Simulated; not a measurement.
Theory: DFT PBE, scalar-relativistic, plane waves, PAW. All cells share a 420 eV cutoff and Γ-centred k meshes spaced about 0.3 Å⁻¹ or finer (0.25 for metals, 2π included). No spin polarisation.

These are static total energies at zero pressure.

Two forms of SrTaO2 were relaxed alike.

A.

```
Sr Ta O
1.0
     4.10643    0.00000    0.00000
     0.00000    4.10643    0.00000
     0.00000    0.00000    3.50438
Sr Ta O
1 1 2
Cartesian
  2.0532 2.0532 0.0000
  0.0000 0.0000 1.7522
  0.0000 2.0532 1.7522
  2.0532 0.0000 1.7522
```

B.

```
Sr Ta O
1.0
     3.96549    0.00000    0.00000
     0.00000    3.96549    0.00000
     0.00000    0.00000   15.87106
Sr Ta O
4 4 8
Direct
  0.50000 0.00000 0.58269
  0.50000 0.00000 0.83046
  0.00000 0.50000 0.41731
  0.00000 0.50000 0.16954
  0.00000 0.50000 0.70406
  0.00000 0.50000 0.96838
  0.50000 0.00000 0.29594
  0.50000 0.00000 0.03162
  0.50000 0.50000 0.69964
  0.00000 0.00000 0.69964
  0.00000 0.50000 0.83008
  0.00000 0.50000 0.57193
  0.50000 0.50000 0.30036
  0.00000 0.00000 0.30036
  0.50000 0.00000 0.16992
  0.50000 0.00000 0.42807
```

Question: Which form is favoured at zero pressure, and by what margin per atom?

Answer: B is lower, by 42 meV/atom. A has space group P4/mmm (No. 123), 14.8 Å³/atom and no gap on its mesh; B has space group P4/nmm (No. 129), 15.6 Å³/atom and no gap. Counting O atoms around Sr and Ta (those within 1.25 times the shortest such distance or 1.15 times the sum of covalent radii, 1.27 where that leaves under three; a plus sign parts nearer from farther groups; a slash parts the counts of unlike sites), A has Sr 8, Ta 4 and B has Sr 8/1+8, Ta 1/6. The lower one is the more open, so pressure narrows the difference. Both come from trial cells of a structure search.

These runs have no spin–orbit coupling, which can matter for Ta. In P4/mmm an odd number of electrons in the primitive cell allows no gap without spin; a larger cell or a magnetic state could open one. Trial moments fell under 0.15 μB along the way in P4/mmm and P4/nmm; another start might hold them. B has imaginary phonons (to 26i cm⁻¹ on its k mesh, which matters in a metal), so it may be a saddle point. A kick in its own cell came back all the same. With atoms moved at random, A came back.

Wall-clock times, where recorded: PBE single point (4 runs, 4 to 16 atoms), 2.4 to 16 s each on one thread; PBE cell relaxation (2 runs, 4 to 16 atoms), 28 s to 2.4 min each on one thread; PBE phonon run, 17 min on 3 threads. They ran on AMD EPYC 9R45 (Zen 5). Launch command of the longest: `dft run input.yaml --threads 3 --pin off --max-ram 7680MiB --backend cpu --events-out ev --progress --plain --runs-dir out`. This isn't a like-for-like benchmark. The hosts were shared with other jobs. The program was a development build.
